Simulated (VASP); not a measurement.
# Cr in VASP: relaxation of the atoms with PBEsol

Aim: the relaxation of the atoms of Cr with PBEsol.

Program: VASP 6.6.1. These are calculated values, not measurements. Logs are shortened: lines on timing, memory, paths and dates and some standing lists are left out, and cuts for length are marked.

## 1. The structure

The cell holds a slab with vacuum, 16 atoms: a = 4.004 Å, b = 5.663 Å, c = 30.438 Å, α = 90.00°, β = 90.00°, γ = 90.00°.

The cell was built by a generator and needn't be a form met in nature.

## 2. Relaxation of the atoms, PBEsol

File INCAR:

```
SYSTEM = Cr
  PREC = Accurate
  ENCUT = 520
  EDIFF = 1E-6
  ISMEAR = 1
  SIGMA = 0.1
  LREAL = .FALSE.
  LASPH = .TRUE.
  NELM = 120
  ALGO = Fast
  ISIF = 2
  LWAVE = .FALSE.
  LCHARG = .FALSE.
  LDIPOL = .TRUE.
  IDIPOL = 3
  DIPOL = 0.5 0.5 0.500
  GGA = PS
  IBRION = 2
  NSW = 90
  EDIFFG = -0.02
  KPAR = 4
```

File KPOINTS:

```
Automatic mesh
0
G
  8 6 1
  0 0 0
```

File POSCAR:

```
Cr
1.0
    4.0044022200      0.0000000000      0.0000000000
    0.0000000000      5.6630800000      0.0000000000
    0.0000000000      0.0000000000     30.4381388300
Cr
16
Direct
    1.0000000000      0.7500000000      0.4034571100
    0.5000000000      0.5000000000      0.4034571100
    1.0000000000      0.2500000000      0.4034571100
    0.5000000000      0.0000000000      0.4034571100
    1.0000000000      0.5000000000      0.4678190400
    0.5000000000      0.2500000000      0.4678190400
    1.0000000000      0.0000000000      0.4678190400
    0.5000000000      0.7500000000      0.4678190400
    1.0000000000      0.2500000000      0.5321809600
    0.5000000000      1.0000000000      0.5321809600
    0.0000000000      0.7500000000      0.5321809600
    0.5000000000      0.5000000000      0.5321809600
    1.0000000000      0.0000000000      0.5965428900
    0.5000000000      0.7500000000      0.5965428900
    0.0000000000      0.5000000000      0.5965428900
    0.5000000000      0.2500000000      0.5965428900
```

Potentials or basis: VASP PAW PBE potentials, release 64 (Cr_pv).

Run with:

```bash
$ cat potpaw_PBE.64/Cr_pv/POTCAR > POTCAR
$ mpirun -np 4 vasp_std > vasp.out
```

OUTCAR:

```text
SYSTEM = Cr
   PREC = Accurate
   ENCUT = 520
   EDIFF = 1E-6
   ISMEAR = 1
   LREAL = .FALSE.
   LASPH = .TRUE.
   NELM = 120
   ISIF = 2
   GGA = PS
   IBRION = 2
   NSW = 90
   EDIFFG = -0.02

 ion  position               nearest neighbor table
   1  0.000  0.750  0.403-   5 2.42   7 2.42   2 2.45   4 2.45   2 2.45   4 2.45   8 2.80   8 2.80
                             3 2.83   3 2.83
   2  0.500  0.500  0.403-   6 2.42   8 2.42   1 2.45   3 2.45   1 2.45   3 2.45   5 2.80   5 2.80
                             4 2.83   4 2.83
   3  0.000  0.250  0.403-   5 2.42   7 2.42   2 2.45   4 2.45   2 2.45   4 2.45   6 2.80   6 2.80
                             1 2.83   1 2.83
   4  0.500  0.000  0.403-   6 2.42   8 2.42   1 2.45   3 2.45   1 2.45   3 2.45   7 2.80   7 2.80
                             2 2.83   2 2.83
   5  0.000  0.500  0.468-   9 2.42  11 2.42   1 2.42   3 2.42   6 2.45   8 2.45   6 2.45   8 2.45
                            12 2.80  12 2.80   2 2.80   2 2.80   7 2.83   7 2.83
   6  0.500  0.250  0.468-  10 2.42  12 2.42   2 2.42   4 2.42   5 2.45   7 2.45   5 2.45   7 2.45
                             9 2.80   9 2.80   3 2.80   3 2.80   8 2.83   8 2.83
   7  0.000  0.000  0.468-   9 2.42  11 2.42   1 2.42   3 2.42   6 2.45   8 2.45   6 2.45   8 2.45
                            10 2.80  10 2.80   4 2.80   4 2.80   5 2.83   5 2.83
   8  0.500  0.750  0.468-  10 2.42  12 2.42   2 2.42   4 2.42   5 2.45   7 2.45   5 2.45   7 2.45
                            11 2.80  11 2.80   1 2.80   1 2.80   6 2.83   6 2.83
   9  0.000  0.250  0.532-   5 2.42   7 2.42  13 2.42  15 2.42  10 2.45  12 2.45  10 2.45  12 2.45
                             6 2.80   6 2.80  16 2.80  16 2.80  11 2.83  11 2.83
  10  0.500  0.000  0.532-   6 2.42   8 2.42  14 2.42  16 2.42   9 2.45  11 2.45   9 2.45  11 2.45
                             7 2.80   7 2.80  13 2.80  13 2.80  12 2.83  12 2.83
  11  0.000  0.750  0.532-   5 2.42   7 2.42  13 2.42  15 2.42  10 2.45  12 2.45  10 2.45  12 2.45
                             8 2.80   8 2.80  14 2.80  14 2.80   9 2.83   9 2.83
  12  0.500  0.500  0.532-   6 2.42   8 2.42  14 2.42  16 2.42   9 2.45  11 2.45   9 2.45  11 2.45
                             5 2.80   5 2.80  15 2.80  15 2.80  10 2.83  10 2.83
  13  0.000  0.000  0.597-   9 2.42  11 2.42  14 2.45  16 2.45  14 2.45  16 2.45  10 2.80  10 2.80
                            15 2.83  15 2.83
  14  0.500  0.750  0.597-  10 2.42  12 2.42  13 2.45  15 2.45  13 2.45  15 2.45  11 2.80  11 2.80
                            16 2.83  16 2.83
  15  0.000  0.500  0.597-   9 2.42  11 2.42  14 2.45  16 2.45  14 2.45  16 2.45  12 2.80  12 2.80
                            13 2.83  13 2.83
  16  0.500  0.250  0.597-  10 2.42  12 2.42  13 2.45  15 2.45  13 2.45  15 2.45   9 2.80   9 2.80
                            14 2.83  14 2.83

  LATTYP: Found a simple orthorhombic cell.
 ALAT       =     4.0044022200
 B/A-ratio  =     1.4142135802
 C/A-ratio  =     7.6011692027

  Lattice vectors:

 A1 = (   4.0044022200,   0.0000000000,   0.0000000000)
 A2 = (   0.0000000000,   5.6630800000,   0.0000000000)
 A3 = (   0.0000000000,   0.0000000000,  30.4381388300)

Analysis of symmetry for initial positions (statically):
=====================================================================
 Subroutine PRICEL returns following result:

  LATTYP: Found a base centered orthorhombic cell.
 ALAT       =     2.8315400000
 B/A-ratio  =     1.4142135446
 C/A-ratio  =    10.7496764411

  Lattice vectors:

 A1 = (  -2.0022011100,  -1.4157700000,   0.0000000000)
 A2 = (   2.0022011100,  -1.4157700000,   0.0000000000)
 A3 = (   0.0000000000,   0.0000000000,  30.4381388300)

   4 primitive cells build up your supercell.

 Routine SETGRP: Setting up the symmetry group for a
 simple orthorhombic supercell.

 Subroutine GETGRP returns: Found  8 space group operations
 (whereof  4 operations were pure point group operations)
 out of a pool of  8 trial point group operations.

The static configuration has the point symmetry C_2v.
 The point group associated with its full space group is D_2h.

Analysis of symmetry for dynamics (positions and initial velocities):
=====================================================================
 Subroutine PRICEL returns following result:

  LATTYP: Found a base centered orthorhombic cell.
 ALAT       =     2.8315400000
 B/A-ratio  =     1.4142135446
 C/A-ratio  =    10.7496764411

  Lattice vectors:

 A1 = (  -2.0022011100,  -1.4157700000,   0.0000000000)
 A2 = (   2.0022011100,  -1.4157700000,   0.0000000000)
[... 65 lines left out ...]

 Subroutine IBZKPT returns following result:
 ===========================================

 Found     20 irreducible k-points:

 Following reciprocal coordinates:
            Coordinates               Weight
  0.000000  0.000000  0.000000      1.000000
  0.125000  0.000000  0.000000      2.000000
  0.250000  0.000000  0.000000      2.000000
  0.375000  0.000000  0.000000      2.000000
  0.500000  0.000000  0.000000      1.000000
  0.000000  0.166667  0.000000      2.000000
[... 12 lines left out ...]
  0.375000  0.500000  0.000000      2.000000
  0.500000  0.500000  0.000000      1.000000
   k-points           NKPTS =     20   k-points in BZ     NKDIM =     20   number of bands    NBANDS=    115
   number of dos      NEDOS =    301   number of ions     NIONS =     16
   total plane-waves  NPLWV = 302400
   dimension x,y,z NGX =    30 NGY =   42 NGZ =  240
   dimension x,y,z NGXF=    60 NGYF=   84 NGZF=  480
   ions per type =              16
   NGX,Y,Z   is equivalent  to a cutoff of  12.45, 12.33, 13.11 a.u.
   NGXF,Y,Z  is equivalent  to a cutoff of  24.91, 24.66, 26.22 a.u.
 SYSTEM =  Cr
   PREC   = accura    normal or accurate (medium, high low for compatibility)
   ISTART =      0    job   : 0-new  1-cont  2-samecut
   ICHARG =      2    charge: 1-file 2-atom 10-const
   ISPIN  =      1    spin polarized calculation?
   LNONCOLLINEAR =      F non collinear calculations
   LSORBIT =      F    spin-orbit coupling
   LASPH  =      T    aspherical Exc in radial PAW
   ENCUT  =  520.0 eV  38.22 Ry    6.18 a.u.   7.45 10.53 56.59*2*pi/ulx,y,z
   NELM   =    120;   NELMIN=  2; NELMDL= -5     # of ELM steps
   EDIFF  = 0.1E-05   stopping-criterion for ELM
   LREAL  =      F    real-space projection
   EDIFFG = -.2E-01   stopping-criterion for IOM
   NSW    =     90    number of steps for IOM
   IBRION =      2    ionic relax: 0-MD 1-quasi-New 2-CG
   NFREE  =      1    steps in history (QN), initial steepest desc. (CG)
   ISIF   =      2    stress and relaxation
   ISYM   =      2    0-nonsym 1-usesym 2-fastsym
   POTIM  = 0.5000    time-step for ionic-motion
   TEBEG  =    0.0;   TEEND  =   0.0 temperature during run
   PSTRESS=    0.0 pullay stress
   NELECT =     192.0000    total number of electrons
   NUPDOWN=      -1.0000    fix difference up-down
   EMIN   =  10.00;   EMAX   =-10.00  energy-range for DOS
   EFERMI =   0.00;   METHOD = LEGACY
   ISMEAR =     1;   SIGMA  =   0.10  broadening in eV -4-tet -1-fermi 0-gaus
   EFERMI_NEDOS =   21; number of points for ismear=-14 and -15
   IALGO  =     68    algorithm
   IMIX   =      4    mixing-type and parameters
     AMIX     =   0.40;   BMIX     =  1.00
     AMIX_MAG =   1.60;   BMIX_MAG =  1.00
  volume/ion in A,a.u.               =      43.14       291.13
  Fermi-wavevector in a.u.,A,eV,Ry     =   1.068659  2.019472 15.538285  1.142032
  Thomas-Fermi vector in A             =   2.204314
   LORBIT       =      0    0 simple, 1 ext, 2 COOP (PROOUT), +10 PAW based schemes
   GGA     = PS    functional components
   LHFCALC =     F    Hartree Fock is set to
   AEXX    =    0.0000 exact exchange contribution
   IVDW    =     0    specifies the selected vdW correction
   LEPSILON=     F    determine dielectric tensor
   LRPA    =     F    only Hartree local field effects (RPA)
 conjugate gradient relaxation of ions
 non-spin polarized calculation
 RMM-DIIS sequential band-by-band and
 Methfessel and Paxton  Order N= 1 SIGMA  =   0.10
  energy-cutoff  :      520.00
  volume of cell :      690.25
 maximum number of plane-waves:     18667
 NGX is ok and might be reduce to    30
   NGX = 15   NGY = 21   NGZ =113

 dipolmoment           0.000000      0.000000     -0.000000 electrons x Angstroem

--------------------------------------- Ionic step        1  -------------------------------------------

 number of electron     192.0000077 magnetization

 Free energy of the ion-electron system (eV)
  ---------------------------------------------------
  ext. energy  EPLUGINS =         0.00000000
  ---------------------------------------------------
  free energy    TOTEN  =      -153.55170734 eV

  energy without entropy =     -153.55162214  energy(sigma->0) =     -153.55167894

------------------------ aborting loop because EDIFF is reached ----------------------------------------

  FORCE on cell =-STRESS in cart. coord.  units (eV):
  Direction    XX          YY          ZZ          XY          YZ          ZX
  --------------------------------------------------------------------------------------
  -------------------------------------------------------------------------------------
  Total      -14.5022578    -17.4964597     -4.2792751      0.0000000      0.0000000      0.0000000
  in kB      -33.6618299    -40.6118038     -9.9328141      0.0000000      0.0000000      0.0000000
  external PRESSURE =     -28.0688159 kB  Pullay stress =       0.0000000 kB
[... 237 lines left out ...]
--------------------------------------- Ionic step        6  -------------------------------------------

 number of electron     192.0000005 magnetization

 dipolmoment           0.000000      0.000000      0.000000 electrons x Angstroem

 Free energy of the ion-electron system (eV)
  ---------------------------------------------------
  ext. energy  EPLUGINS =         0.00000000
  ---------------------------------------------------
  free energy    TOTEN  =      -153.64853297 eV

  energy without entropy =     -153.65120738  energy(sigma->0) =     -153.64942444

 E-fermi :  -0.6423     XC(G=0):  -4.3350

 val. band max:       -0.6488592063   @ k =   0.0000   0.3333   0.0000
 cond. band min:      -0.6405112517   @ k =   0.2500   0.0000   0.0000
 fundamental gap:      0.0083479546
 Fermi energy:        -0.6423475109

 k-point     1 :       0.0000    0.0000    0.0000
  band No.  band energies     occupation
      1     -44.2223      2.00000
      2     -44.1684      2.00000
      3     -44.0793      2.00000
      4     -44.0355      2.00000
      5     -44.0355      2.00000
      6     -44.0221      2.00000
[... 2209 lines left out ...]
    107       0.1449     -0.00000
    108       0.1449     -0.00000
 [bands above 108 left out]

------------------------ aborting loop because EDIFF is reached ----------------------------------------

 vacuum level on the upper side and lower side of the slab       (xc-potential included)        -0.170        -0.170

  FORCE on cell =-STRESS in cart. coord.  units (eV):
  Direction    XX          YY          ZZ          XY          YZ          ZX
  --------------------------------------------------------------------------------------
  -------------------------------------------------------------------------------------
  Total      -10.3466821    -15.7074570      0.0043610      0.0000000      0.0000000      0.0000000
  in kB      -24.0161399    -36.4592709      0.0101224      0.0000000      0.0000000      0.0000000
  external PRESSURE =     -20.1550961 kB  Pullay stress =       0.0000000 kB
[... 31 lines left out ...]
  FREE ENERGIE OF THE ION-ELECTRON SYSTEM (eV)
  ---------------------------------------------------
  free  energy   TOTEN  =      -153.6485329741 eV

  energy  without entropy=     -153.6512073837  energy(sigma->0) =     -153.64942444

 reached required accuracy - stopping structural energy minimisation

 vacuum level on the upper side and lower side of the slab         4.156         4.156
```

It took 62 min on 4 MPI ranks of Intel Xeon Platinum 8488C (Sapphire Rapids), shared host; peak memory 1.4 GiB.

Results:

- Free energy: -153.6485 eV
- Energy gained by relaxing: 6.1 meV/atom
- Ionic steps: 6
- Largest force after relaxing: 0.008 eV/Å
- Band gap on the k mesh: none (metal or under the smearing width)

Forces in eV/Å, atoms in the order of the input:
```
Cr   0.000  0.000 -0.005
Cr   0.000  0.000 -0.005
Cr   0.000  0.000 -0.005
Cr   0.000  0.000 -0.005
Cr   0.000  0.000  0.008
Cr   0.000  0.000  0.008
Cr   0.000  0.000  0.008
Cr   0.000  0.000  0.008
Cr   0.000  0.000 -0.008
Cr   0.000  0.000 -0.008
Cr   0.000  0.000 -0.008
Cr   0.000  0.000 -0.008
Cr   0.000  0.000  0.005
Cr   0.000  0.000  0.005
Cr   0.000  0.000  0.005
Cr   0.000  0.000  0.005
```

Step by step:
| step | energy change (eV) | largest force (eV/Å) | pressure (GPa) |
| --- | --- | --- | --- |
| 1 | 0.0000 | 0.5618 | -2.81 |
| 2 | -0.0874 | 0.0942 | -2.43 |
| 3 | -0.0874 | 0.0847 | -2.42 |
| 4 | -0.0910 | 0.0655 | -2.32 |
| 5 | -0.0962 | 0.0203 | -2.12 |
| 6 | -0.0968 | 0.0083 | -2.02 |

Final structure:
```cif
data_structure
_symmetry_space_group_name_H-M 'P 1'
_symmetry_Int_Tables_number 1
_cell_length_a 4.0044
_cell_length_b 5.6631
_cell_length_c 30.4381
_cell_angle_alpha 90.000
_cell_angle_beta 90.000
_cell_angle_gamma 90.000
_cell_volume 690.25
loop_
_atom_site_label
_atom_site_type_symbol
_atom_site_fract_x
_atom_site_fract_y
_atom_site_fract_z
_atom_site_occupancy
Cr1 Cr 0.00000 0.75000 0.40474 1
Cr2 Cr 0.50000 0.50000 0.40474 1
Cr3 Cr 0.00000 0.25000 0.40474 1
Cr4 Cr 0.50000 0.00000 0.40474 1
Cr5 Cr 0.00000 0.50000 0.46721 1
Cr6 Cr 0.50000 0.25000 0.46721 1
Cr7 Cr 0.00000 0.00000 0.46721 1
Cr8 Cr 0.50000 0.75000 0.46721 1
Cr9 Cr 0.00000 0.25000 0.53279 1
Cr10 Cr 0.50000 0.00000 0.53279 1
Cr11 Cr 0.00000 0.75000 0.53279 1
Cr12 Cr 0.50000 0.50000 0.53279 1
Cr13 Cr 0.00000 0.00000 0.59526 1
Cr14 Cr 0.50000 0.75000 0.59526 1
Cr15 Cr 0.00000 0.50000 0.59526 1
Cr16 Cr 0.50000 0.25000 0.59526 1
```

Levels at points of the mesh, in eV from the Fermi level:
```csv
k point,band 94,band 95,band 96,band 97,band 98,band 99
"(0.00, 0.00, 0.00)",-0.57,-0.57,-0.01,0.14,0.38,0.38
"(0.50, 0.00, 0.00)",-0.20,0.04,0.04,0.20,0.20,0.38
"(0.00, 0.50, 0.00)",-0.27,-0.04,-0.04,0.16,0.16,0.33
"(0.50, 0.50, 0.00)",-0.98,-0.98,-0.98,0.54,0.54,0.54
```

Caveat: the PAW data sets were made with another functional, which shifts forces and pressure a little; the run has no spin polarisation. Spin polarisation is off, so any magnetic state and its effect on volume and gap are missing.
